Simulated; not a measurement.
A relaxed cell of Al3GaSb4 is given with its symmetry left out. The cell was found from a structure generator's guess, not taken from experiment.

Method: DFT PBE, scalar-relativistic, plane waves, PAW. Cutoff 420 eV, Γ-centred mesh, Gaussian smearing, no spin polarisation.

```
Al Ga Sb
1.0
     4.38671    0.00000    0.00000
    -2.19335    3.79900    0.00000
     0.00000    0.00000   14.44927
Al Ga Sb
3 1 4
Direct
  0.00000 0.00000 0.25019
  0.66667 0.33333 0.99988
  0.66667 0.33333 0.50025
  0.00000 0.00000 0.75057
  0.00000 0.00000 0.43733
  0.00000 0.00000 0.93731
  0.66667 0.33333 0.18714
  0.66667 0.33333 0.68753
```

Energies over the elements count from the elements' standard structures at the same level, with no fitted energy shifts.

(1) Find its symmetry and describe it.

(2) How far does it lie from the elements in energy?

(3) Is it a metal?

## Answers

(1) P3m1 (No. 156), with Al and Ga ordered on wurtzite sites. Conventional cell: a = 4.387 Å, c = 14.449 Å. Around Al on its first site lie 4 Sb at 2.69–2.70 Å; around Al on its second site lie 4 Sb at 2.69–2.71 Å; Ga has 4 Sb at 2.69–2.70 Å; Sb on its first site is surrounded by 4 Al at 2.69–2.70 Å; 4 more sites not described.

(2) −0.162 eV/atom. It lies below the elements, which doesn't yet make it stable against other compounds or structures.

(3) No, the gap on the 12×12×4 mesh is 0.39 eV.

The last run used a 12×12×4 mesh (in the run's order of axes) for its 8-atom cell and Gaussian smearing of 0.02 eV. These runs have no spin–orbit coupling, which can matter for Sb. Kohn–Sham gaps at this level usually fall short of measured ones. The missing spin–orbit coupling can work the other way here. Small gaps are read on the mesh alone, and bands can cross between its points. A later test with randomly moved atoms came back to the same energy, though modes that don't fit the test's cell weren't probed.

Wall-clock times with 8 atoms in the input, where recorded: PBE single point, 1.9 s; PBE cell relaxation, 20 s. They ran on 4 threads of Intel Xeon 6975P-C (Granite Rapids). Launch command: `dft run input.yaml --threads 4 --pin off --max-ram 8192MiB --backend cpu --events-out ev --progress --plain --runs-dir out`. Each time covers all that its run computed. The hosts were shared, so the times are rough. The program was a development build.
